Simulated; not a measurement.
How far is this LaO from the hull?

The calculation used DFT PBE, scalar-relativistic, plane waves, PAW. Settings: cutoff 420 eV, Γ-centred meshes spaced at most about 0.3 Å⁻¹, and about 0.25 Å⁻¹ or finer for metals (2π included), Gaussian smearing. No spin polarisation.

Formation energies are uncorrected and refer to the elements' standard structures at the same level (O₂ as a molecule).

These are static total energies at zero pressure. The k mesh leaves some 4 meV/atom of noise in the energy of each metallic cell. In LaO Fm-3m an odd number of electrons in the primitive cell allows no gap without spin; a larger cell or a magnetic state could open one. A magnetic state wasn't ruled out in cells without spin, among them LaO Fm-3m.

The competitors are the elements and 3 reference phases of this chemical system (from databases or known types: La2O3, LaO, LaO2), relaxed at the same level; other known phases may be missing.

The candidate was reached from: PtAu type (R-3m), changed on relaxing.

```
La O
1.0
     0.00000    2.58149    2.58149
     2.58149    0.00000    2.58149
     2.58149    2.58149    0.00000
La O
1 1
Direct
  0.50000 0.50000 0.50000
  0.00000 0.00000 0.00000
```

Question: Into what would it decompose?

Answer: Its formation energy is -2.820 eV/atom. The lowest competing mixture at this composition is this:

| phase | space group | source | share of atoms | ΔE_f (eV/atom) |
| --- | --- | --- | --- | --- |
| La | - | element | 0.1667 | 0.000 |
| La2O3 | Ia-3 (No. 206) | COD | 0.8333 | -3.419 |

The mixture lies at -2.849 eV/atom, and the candidate lies 29 meV/atom above it. The same end was reached from a Materials Project cell. That margin is within the range where metastable phases are often made. Checks: no imaginary mode at Γ (other wave vectors untested). It has the rock salt type.
